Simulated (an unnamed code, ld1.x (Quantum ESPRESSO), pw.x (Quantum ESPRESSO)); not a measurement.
# Equation-of-state test of one PAW potential (palladium)

* Element: palladium (Pd)
* Generator: ld1.x (Quantum ESPRESSO) 7.5
* Type: PAW
* Functional: PBE
* Relativity: scalar-relativistic
* Frozen core: [Ar] 3d10
* Valence charge: 18
* Reference configuration: 4s2 4p6 4d10 5s0 5p0
* Partial waves: 4s (bound): rcut 1.55, rcutus 1.95 bohr; 5s (bound, empty): rcut 1.55, rcutus 1.95 bohr; 4p (bound): rcut 1.50, rcutus 2.10 bohr; 5p (bound, empty): rcut 1.50, rcutus 2.10 bohr; 4d (bound): rcut 2.00, rcutus 2.30 bohr; 4d channel at 0.25 Ry: rcut 2.00, rcutus 2.30 bohr
* Local potential: all-electron potential smoothed inside 1.80 bohr (lloc = -2)
* Core correction: Bessel-smoothed model core, default radius (core density twice the valence density)
* Augmentation charge: BESSEL, radius 1.15 bohr

Atomic tests: cutoffs needed: 21 Ry and 40 Ry (the cutoffs (Ry, on a coarse ladder) from which the occupation-weighted sum of valence levels, in a spherical-Bessel basis at the reference potential, stays within 10 and 1 mRy of its value at 400 Ry); ghost test: no extra level below or beside the all-electron valence levels (s, p, d, f tested) (spherical-Bessel basis up to 400 Ry, 20 bohr box); configuration tests: test run stopped at test 4 of 7 (negative rho), 3 before it not solved.

Crystal test: bcc Pd in pw.x 7.5, no spin, 15³ k-points, Fermi–Dirac smearing 0.01 Ry, cutoffs 50/400 Ry. The lattice is a test structure that the element need not adopt, and mesh and smearing are coarse.

pw.x input:

```
&control
  calculation='scf', prefix='x', pseudo_dir='./', outdir='./tmp', tstress=.true., disk_io='low'
/
&system
  ibrav=0, nat=1, ntyp=1, ecutwfc=50, ecutrho=400, nbnd=17,
  occupations='smearing', smearing='fd', degauss=0.01
/
&electrons
  conv_thr=1e-09, mixing_beta=0.4, electron_maxstep=70
/
ATOMIC_SPECIES
Pd 1.0 Pd.UPF
CELL_PARAMETERS angstrom
  -1.57112932 1.57112932 1.57112932
  1.57112932 -1.57112932 1.57112932
  1.57112932 1.57112932 -1.57112932
ATOMIC_POSITIONS crystal
Pd 0.0000 0.0000 0.0000
K_POINTS automatic
15 15 15 0 0 0
```

```bash
pw.x < Pd.scf.in > Pd.scf.out
```

Question: How does the run end?

Answer: It converges; the pressure is -12.11 GPa against -0.29 GPa from all-electron LAPW. This is a poor potential for the solid. Atomic configuration tests: test run stopped at test 4 of 7 (negative rho), 3 before it not solved. The log shows:

```
     charge density cutoff     =     400.0000  Ry
     scf convergence threshold =      1.0E-09
     Exchange-correlation= SLA  PW   PBX  PBC
     number of k points=   120  Fermi-Dirac smearing, width (Ry)=  0.0100
     iteration #  1     ecut=    50.00 Ry     beta= 0.40
     total energy              =    -512.00385531 Ry
     estimated scf accuracy    <       0.75297281 Ry
     iteration #  2     ecut=    50.00 Ry     beta= 0.40
     total energy              =    -512.06191980 Ry
     estimated scf accuracy    <       0.02246500 Ry
     iteration #  3     ecut=    50.00 Ry     beta= 0.40
     total energy              =    -512.06660887 Ry
     estimated scf accuracy    <       0.02446140 Ry
     iteration #  4     ecut=    50.00 Ry     beta= 0.40
     total energy              =    -512.06755562 Ry
     estimated scf accuracy    <       0.00025427 Ry
     [... 5 iterations left out ...]
     iteration # 10     ecut=    50.00 Ry     beta= 0.40
     total energy              =    -512.06810624 Ry
     estimated scf accuracy    <       0.00000341 Ry
     iteration # 11     ecut=    50.00 Ry     beta= 0.40
     total energy              =    -512.06810811 Ry
     estimated scf accuracy    <       0.00000014 Ry
     iteration # 12     ecut=    50.00 Ry     beta= 0.40
     total energy              =    -512.06810823 Ry
     estimated scf accuracy    <       0.00000005 Ry
     iteration # 13     ecut=    50.00 Ry     beta= 0.40
     the Fermi energy is    16.3378 ev
!    total energy              =    -512.06810828 Ry
     estimated scf accuracy    <          7.9E-11 Ry
     smearing contrib. (-TS)   =      -0.00579821 Ry
     The total energy is F=E-TS. E is the sum of the following terms:
     one-electron contribution =     -77.23607809 Ry
     hartree contribution      =      86.20593355 Ry
     xc contribution           =    -119.88895300 Ry
     ewald contribution        =    -198.57022583 Ry
     one-center paw contrib.   =    -202.57298671 Ry
     convergence has been achieved in  13 iterations
          total   stress  (Ry/bohr**3)                   (kbar)     P=     -121.12
```

Cost: one of the runs behind this took 2.4 s of wall time on one thread of Arm Neoverse V1. The machine was shared with other jobs, which can slow a run.
